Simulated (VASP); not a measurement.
# Pd: stacking-fault energies

Pd, Fm-3m (no. 225), 12 atoms in the cell. PBE, tilted supercell; PAW potentials Pd (PBE set).

Layers: 12; Slip plane: (111); Slip vector: 1/6<112>.

## Input

INCAR.step1:
```
SYSTEM = Pd
PREC     = Accurate       ! precision mode
ENCUT    = 380            ! plane-wave cutoff, eV
EDIFF    = 1E-7           ! SCF threshold, eV
ISMEAR   = 1              ! smearing method
SIGMA    = 0.15           ! smearing width, eV
ALGO     = Normal         ! electronic algorithm
LREAL    = .False.        ! projectors in reciprocal space
LASPH    = .True.         ! aspherical terms in the spheres
NELM     = 100            ! most SCF steps
LWAVE    = .False.        ! write WAVECAR
LCHARG   = .False.        ! write CHGCAR
IBRION   = 2              ! ionic algorithm
NSW      = 30             ! ionic steps
ISIF     = 3              ! what is computed and relaxed
EDIFFG   = -0.005         ! ionic threshold
KPAR     = 4             
```

INCAR.step2:
```
SYSTEM = Pd
PREC     = Accurate       ! precision mode
ENCUT    = 400            ! plane-wave cutoff, eV
EDIFF    = 1E-6           ! SCF threshold, eV
ISMEAR   = 1              ! smearing method
SIGMA    = 0.05           ! smearing width, eV
ALGO     = Normal         ! electronic algorithm
LREAL    = .False.        ! projectors in reciprocal space
LASPH    = .True.         ! aspherical terms in the spheres
NELM     = 100            ! most SCF steps
LWAVE    = .False.        ! write WAVECAR
LCHARG   = .False.        ! write CHGCAR
KPAR     = 4            
NCORE    = 1             
```

INCAR.step3, as INCAR.step2 but for:
```
+ IBRION = 2
+ NSW = 20
+ EDIFFG = -0.02
```

KPOINTS.step1:
```
k-points
0
Gamma
  14 14 14
```

KPOINTS.step2:
```
Automatic mesh
0
Gamma
  17 17 2
  0 0 0
```

POSCAR.step1:
```
Pd
1.0
    0.0000000000      1.9465000000      1.9465000000
    1.9465000000      0.0000000000      1.9465000000
    1.9465000000      1.9465000000      0.0000000000
Pd
1
Direct
    0.0000000000      0.0000000000      0.0000000000
```

POSCAR.step2:
```
Pd
1.0
    1.9680308986     -1.9680308986      0.0000000000
    0.0000000000      1.9680308986     -1.9680308986
   15.7442471891     15.7442471891     15.7442471891
Pd
12
Direct
    0.6666666670      0.3333333330      0.0416666670
    0.0000000000      0.0000000000      0.1250000000
    0.3333333330      0.6666666670      0.2083333330
    0.6666666670      0.3333333330      0.2916666670
    0.0000000000      0.0000000000      0.3750000000
    0.3333333330      0.6666666670      0.4583333330
    0.6666666670      0.3333333330      0.5416666670
    0.0000000000      0.0000000000      0.6250000000
    0.3333333330      0.6666666670      0.7083333330
    0.6666666670      0.3333333330      0.7916666670
    0.0000000000      0.0000000000      0.8750000000
    0.3333333330      0.6666666670      0.9583333330
```

POSCAR.step3:
```
Pd
1.0
    1.9680308986     -1.9680308986      0.0000000000
    0.0000000000      1.9680308986     -1.9680308986
   15.4162420394     15.9082497640     15.9082497640
Pd
12
Selective dynamics
Direct
    0.6736111110      0.3368055560      0.0416666670  F F T
    0.0208333330      0.0104166670      0.1250000000  F F T
    0.3680555560      0.6840277780      0.2083333330  F F T
    0.7152777780      0.3576388890      0.2916666670  F F T
    0.0625000000      0.0312500000      0.3750000000  F F T
    0.4097222220      0.7048611110      0.4583333330  F F T
    0.7569444440      0.3784722220      0.5416666670  F F T
    0.1041666670      0.0520833330      0.6250000000  F F T
    0.4513888890      0.7256944440      0.7083333330  F F T
    0.7986111110      0.3993055560      0.7916666670  F F T
    0.1458333330      0.0729166670      0.8750000000  F F T
    0.4930555560      0.7465277780      0.9583333330  F F T
```

POSCAR.step4:
```
Pd
1.0
    1.9680308986     -1.9680308986      0.0000000000
    0.0000000000      1.9680308986     -1.9680308986
   15.0882368896     16.0722523389     16.0722523389
Pd
12
Selective dynamics
Direct
    0.6805555560      0.3402777780      0.0416666670  F F T
    0.0416666670      0.0208333330      0.1250000000  F F T
    0.4027777780      0.7013888890      0.2083333330  F F T
    0.7638888890      0.3819444440      0.2916666670  F F T
    0.1250000000      0.0625000000      0.3750000000  F F T
    0.4861111110      0.7430555560      0.4583333330  F F T
    0.8472222220      0.4236111110      0.5416666670  F F T
    0.2083333330      0.1041666670      0.6250000000  F F T
    0.5694444440      0.7847222220      0.7083333330  F F T
    0.9305555560      0.4652777780      0.7916666670  F F T
    0.2916666670      0.1458333330      0.8750000000  F F T
    0.6527777780      0.8263888890      0.9583333330  F F T
```

POSCAR.step5:
```
Pd
1.0
    1.9680308986     -1.9680308986      0.0000000000
    0.0000000000      1.9680308986     -1.9680308986
   14.7602317398     16.2362549138     16.2362549138
Pd
12
Selective dynamics
Direct
    0.6875000000      0.3437500000      0.0416666670  F F T
    0.0625000000      0.0312500000      0.1250000000  F F T
    0.4375000000      0.7187500000      0.2083333330  F F T
    0.8125000000      0.4062500000      0.2916666670  F F T
    0.1875000000      0.0937500000      0.3750000000  F F T
    0.5625000000      0.7812500000      0.4583333330  F F T
    0.9375000000      0.4687500000      0.5416666670  F F T
    0.3125000000      0.1562500000      0.6250000000  F F T
    0.6875000000      0.8437500000      0.7083333330  F F T
    0.0625000000      0.5312500000      0.7916666670  F F T
    0.4375000000      0.2187500000      0.8750000000  F F T
    0.8125000000      0.9062500000      0.9583333330  F F T
```

POSCAR.step6:
```
Pd
1.0
    1.9680308986     -1.9680308986      0.0000000000
    0.0000000000      1.9680308986     -1.9680308986
   14.4322265900     16.4002574887     16.4002574887
Pd
12
Selective dynamics
Direct
    0.6944444440      0.3472222220      0.0416666670  F F T
    0.0833333330      0.0416666670      0.1250000000  F F T
    0.4722222220      0.7361111110      0.2083333330  F F T
    0.8611111110      0.4305555560      0.2916666670  F F T
    0.2500000000      0.1250000000      0.3750000000  F F T
    0.6388888890      0.8194444440      0.4583333330  F F T
    0.0277777780      0.5138888890      0.5416666670  F F T
    0.4166666670      0.2083333330      0.6250000000  F F T
    0.8055555560      0.9027777780      0.7083333330  F F T
    0.1944444440      0.5972222220      0.7916666670  F F T
    0.5833333330      0.2916666670      0.8750000000  F F T
    0.9722222220      0.9861111110      0.9583333330  F F T
```

Commands (each step's output is kept before the next begins):
```
cat potpaw_PBE.64/Pd/POTCAR > POTCAR
cp INCAR.step1 INCAR
cp KPOINTS.step1 KPOINTS
cp POSCAR.step1 POSCAR
mpirun -np 4 vasp_std > vasp.out
rm WAVECAR CHG
cp INCAR.step2 INCAR
cp KPOINTS.step2 KPOINTS
cp POSCAR.step2 POSCAR
mpirun -np 4 vasp_std > vasp.out
rm WAVECAR CHG
cp INCAR.step3 INCAR
cp POSCAR.step3 POSCAR
mpirun -np 4 vasp_std > vasp.out
rm WAVECAR CHG
cp POSCAR.step4 POSCAR
mpirun -np 4 vasp_std > vasp.out
rm WAVECAR CHG
cp POSCAR.step5 POSCAR
mpirun -np 4 vasp_std > vasp.out
rm WAVECAR CHG
cp POSCAR.step6 POSCAR
mpirun -np 4 vasp_std > vasp.out
```

## Result

- Stable fault (mJ/m²): 115
- Highest of the places run (mJ/m²): 199
- Fault area a cell (Å²): 6.708

Energy along the slip:

| Share of the slip vector | mJ/m² |
|---|---|
| 0.00 | 0 |
| 0.25 | 101 |
| 0.50 | 199 |
| 0.75 | 177 |
| 1.00 | 115 |

Limits: the atoms relax along the third lattice vector alone, which leans a little with the slip; the slip tilts the cell and so moves its k mesh: in metals the stable fault's energy is sure to about 30 mJ/m² alone, so a small one isn't resolved.

VASP 6.6.1 took 7822 s on 4 cores (Intel Xeon 6975P-C (Granite Rapids)), a shared host.
